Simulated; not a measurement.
The calculation used DFT PBE, scalar-relativistic, plane waves, PAW. All cells share a 420 eV cutoff and Γ-centred k meshes spaced about 0.3 Å⁻¹ or finer (0.25 for metals, 2π included). Collinear spin where magnetic atoms keep a moment.

These are static total energies at zero pressure.

Two forms of Mn₃AlN₄ were relaxed alike.

A. (ferromagnetic moments up to 2.6 μB)

Space group P4/mmm (No. 123). a = 2.897 Å, b = 2.897 Å, c = 8.221 Å, α = 90.00°, β = 90.00°, γ = 90.00°
```tsv
atom	site	symmetry	x	y	z
Mn	2h	4mm	0.5000	0.5000	0.7419
Mn	1b	4/mmm	0.0000	0.0000	0.5000
Al	1a	4/mmm	0.0000	0.0000	0.0000
N	2g	4mm	0.0000	0.0000	0.2469
N	1c	4/mmm	0.5000	0.5000	0.0000
N	1d	4/mmm	0.5000	0.5000	0.5000
```

B. (opposed moments up to 2.3 μB)

Space group I-42m (No. 121). a = 4.394 Å, b = 4.394 Å, c = 8.688 Å, α = 90.00°, β = 90.00°, γ = 90.00°
```tsv
atom	site	symmetry	x	y	z
Mn	4d	-4..	0.5000	0.0000	0.2500
Mn	2b	-42m	0.5000	0.5000	0.0000
Al	2a	-42m	0.0000	0.0000	0.0000
N	8i	..m	0.7539	0.2461	0.1263
```

**Question.** Which is lower in energy, and by how much?

**Answer.** B is lower, by 19 meV/atom. A has Mn and Al ordered on rock salt sites, space group P4/mmm (No. 123), 8.6 Å³/atom and no gap on its mesh; B has Mn and Al ordered on zinc blende sites, space group I-42m (No. 121), 10.5 Å³/atom and no gap. Counting N atoms around Al and Mn (those within 1.25 times the shortest such distance or 1.15 times the sum of covalent radii), A has Mn 6, Al 6 and B has Mn 4, Al 4. Their magnetic states differ too, which can make part of the margin. The lower one is the more open, so pressure narrows the difference. Both come from trial cells of a structure search.

The k mesh leaves some 4 meV/atom of noise in the energy of each metallic cell. The magnetic state reached may not be the lowest. Cells relaxed within their symmetry can be saddle points. Some candidate types were left out of the draw beforehand, so a known form may be missing.

Of two of the runs behind this (PBE cell relaxation; inputs of 8 atoms), the shorter needed 4 min of wall time and the longer 8.9 min, on one thread of Arm Neoverse V2. Launch command: `dft run input.yaml --threads 1 --pin off --max-ram 2560MiB --backend cpu --events-out ev --progress --plain --runs-dir out`. The hosts were shared, and the program was a development build.
